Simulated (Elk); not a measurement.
**A metal with nuclear charge 31.00 (Ga)**

Elk 11.2.3 (with local patches), all-electron APW+lo, PBE, scalar-relativistic bands, R·Kmax = 7.5, lmax = 8, energies extrapolated to zero smearing, Fermi–Dirac smearing of 0.082 eV, spheres of 2.60 bohr, meshes bcc 16×16×16, fcc 16×16×16, hcp 15×15×8; all structures at 19.00 Å³/atom, hcp at c/a = 1.62. For eight real non-magnetic metals such differences agreed with a second LAPW code within 2 meV/atom on the same meshes, but the meshes themselves leave up to 10 meV/atom. N(EF) comes from the interpolated density of states. The volume was set, not relaxed.

(1) Which structure is lowest at this volume?

## Answers

(1) fcc, 6 meV/atom below hcp, too close to call on these meshes:

```json
{"structure": "bcc", "E − E(bcc, no spin) (meV/atom)": "0.0", "N(EF), interpolated DOS (states/eV/atom)": "0.41"}
{"structure": "fcc", "E − E(bcc, no spin) (meV/atom)": "-19.2", "N(EF), interpolated DOS (states/eV/atom)": "0.36"}
{"structure": "hcp", "E − E(bcc, no spin) (meV/atom)": "-13.0", "N(EF), interpolated DOS (states/eV/atom)": "0.39"}
```

Timing: 3 timed runs behind this took 12 to 28 s of wall time each, on one thread of Arm Neoverse V1. Launch command: `OMP_NUM_THREADS=1 elk`. The hosts were shared with other jobs.
